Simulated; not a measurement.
CuSn₄ (I4/m)

Level of theory: DFT PBE, scalar-relativistic, plane waves, PAW.

Plane waves to 420 eV, a k mesh through Γ of 10×10×10 on the computed 5-atom cell and Gaussian smearing (0.10 eV); no spin polarisation.

The structure is relaxed at this level of theory with its symmetry kept, and needn't be the ground state of this composition.

Space group I4/m (No. 87), tetragonal, a = 8.552 Å, c = 3.364 Å. Around Cu lie 8 Sn at 2.86 Å and 2 Cu at 3.36 Å; Sn is surrounded by 2 Cu at 2.86 Å and 8 Sn at 3.26–3.36 Å.

* Volume per atom: 24.60 Å³
* Formation energy from the elements' standard states (uncorrected): +0.096 eV/atom
* Kohn–Sham band gap: none (metal)
* Density of states at the Fermi level: 2.6 states/eV per cell
* Orbital (Löwdin) character within 0.5 eV of the Fermi level: Sn 5p 76 %, Sn 5s 13 %, unprojected 4 %
* Bader charge by site (e): Cu (1 in the cell) -0.29, Sn (4 in the cell) 0.07

The cell was found from a structure generator's guess, not taken from experiment. Löwdin shares on free-atom orbitals overweight diffuse shells.

Wall-clock times with 5 atoms in the input, where recorded: PBE single point, 2.9 min; PBE cell relaxation, 18 min. They ran on one thread of Arm Neoverse V2. Each time covers all that its run computed. The hosts were shared with other jobs. The program was a development build.
